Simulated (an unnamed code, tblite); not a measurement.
SrBr₂: GFN1-xTB, run from Python

These are simulated results from tblite 0.8.0, not measurements. The cell was built from a prototype and was relaxed with r2SCAN in plane waves (unnamed code). Not every such cell is a known phase. All runs are without spin polarisation.

The symmetry is Fm-3m (No. 225, cubic); conventional cell a = 7.405 Å, 33.84 Å³ an atom. Sr is surrounded by 8 Br at 3.21 Å; Br is surrounded by 4 Sr at 3.21 Å.

tblite solves periodic systems at the zone centre alone, so the script builds a cluster of 2×2×2 conventional cells (96 atoms), which folds in a coarse mesh of k points.

Input script:

```python
import json
from ase import Atoms
from ase.build import make_supercell
from ase.units import Bohr, GPa, Hartree
from tblite.interface import Calculator

atoms = Atoms(['Sr', 'Br', 'Br'],
              cell=[[-0.0, 3.702566, 3.702566], [3.702566, -0.0, 3.702566], [3.702566, 3.702566, 0.0]],
              scaled_positions=[[0.0, -0.0, -0.0], [0.25, 0.25, 0.25], [0.75, 0.75, 0.75]],
              pbc=True)
cluster = make_supercell(atoms, [[-2, 2, 2], [2, -2, 2], [2, 2, -2]])
calc = Calculator('GFN1-xTB', cluster.numbers, cluster.positions / Bohr, lattice=cluster.cell[:] / Bohr, periodic=cluster.pbc)
calc.set('temperature', 0.02 / Hartree)
calc.set('max-iter', 150)
res = calc.singlepoint()
levels = res.get('orbital-energies') * Hartree
nv = round(res.get('orbital-occupations').sum() / 2)
cells = len(cluster) // len(atoms)
out = {'energy_per_cell': res.get('energy') * Hartree / cells, 'homo': levels[nv - 1], 'lumo': levels[nv],
       'stress': (-res.get('virial') * Hartree / cluster.get_volume() / GPa).tolist(), 'charges': res.get('charges')[:len(atoms)].tolist(), 'electrons': 2 * nv / cells}
json.dump(out, open('results.json', 'w'))
for key, value in out.items():
    print(key, value)
```

Command: `python run.py`.

The log:

```
------------------------------------------------------------
  cycle        total energy    energy error   density error
------------------------------------------------------------
      1     -257.0923596970  -2.5666133E+02   7.0321301E-01
      2      8862.716899806   9.1198093E+03   1.8546312E+00
      3      1963.852416463  -6.8988645E+03   8.8050550E-01
      4      2562.758857075   5.9890644E+02   1.0093304E+00
      5      1201.731877970  -1.3610270E+03   6.9621296E-01
      6      444.0965394815  -7.5763534E+02   4.9326190E-01
      7      387.9465836930  -5.6149956E+01   4.7145183E-01
      8     -35.04783356798  -4.2299442E+02   2.8161082E-01
      9     -65.20745895140  -3.0159625E+01   2.6361976E-01
     10     -272.8694734104  -2.0766201E+02   1.0637018E-01
     11     -64.78506009342   2.0808441E+02   2.9218072E-01
     12     -246.4217805244  -1.8163672E+02   9.7588734E-02
     13     -254.8857803661  -8.4639998E+00   8.8109116E-02
     14     -270.0578197041  -1.5172039E+01   4.1768011E-02
     15     -273.9870489757  -3.9292293E+00   9.8836646E-03
     16     -273.8264967829   1.6055219E-01   1.1062694E-02
     17     -274.0374863221  -2.1098954E-01   3.3848904E-03
     18     -274.0395334639  -2.0471418E-03   3.1848219E-03
     19     -274.0481020930  -8.5686291E-03   2.6212311E-03
     20     -274.0666854606  -1.8583368E-02   2.9493102E-04
     21     -274.0660458930   6.3956764E-04   5.5154008E-04
     22     -274.0666651427  -6.1924971E-04   1.8295477E-04
     23     -274.0667417531  -7.6610422E-05   1.0626802E-05
     24     -274.0667408217   9.3143382E-07   2.0715835E-05
     25     -274.0667418973  -1.0756696E-06   6.8576697E-07
     26     -274.0667418902   7.1705131E-09   1.7498461E-06
------------------------------------------------------------

energy_per_cell -233.0542471879377
homo 28.68094528721837
lumo 32.17240226773442
stress [[-4.16553461644934, 0.0006737443335352343, 0.0006737443335384981], [0.000673744333535204, -4.165534616449367, 0.0006737443335319814], [0.0006737443335385175, 0.0006737443335319803, -4.165534616449456]]
charges [0.7748310362035236, -0.38996276196961194, -0.38967943395250537]
electrons 16.0
```

The cycle table is in hartree for the whole cluster, and the lines after it are in eV (the energy for one cell). The printed stress is in GPa and positive in compression, and the pressure is its mean diagonal.

GFN1-xTB gives a gap of 3.49 eV. On the same cell, plane-wave PBE (unnamed code, 6×6×6 k points and the special points) gives a gap of 4.19 eV and r2SCAN a gap of 4.84 eV; on shared hosts these took about 1.2 and 3 core-seconds on the 3-atom cell. Semilocal gaps usually lie below measured ones. xTB was fitted to molecules, so gaps, charges and pressures of solids can be far off, and the gap also depends on the size of the cluster.

The same script was run on cells scaled at fixed shape and fractional coordinates:

```tsv
volume (Å³/atom)	energy (meV/atom)	pressure (GPa, positive in compression)	gap (eV)
29.78	-70.0	-0.88	4.17
31.81	-45.2	-2.88	3.81
33.84	0.0	-4.17	3.49
35.87	58.3	-4.98	3.21
37.90	124.9	-5.50	2.96
```

The minimum lies beyond the smallest of these volumes.

xTB was fitted mostly to molecules, and a small cluster samples few k points, so gaps, pressures and kinks along a curve can be far from a solid's.

The runs are scalar-relativistic, without spin-orbit coupling.
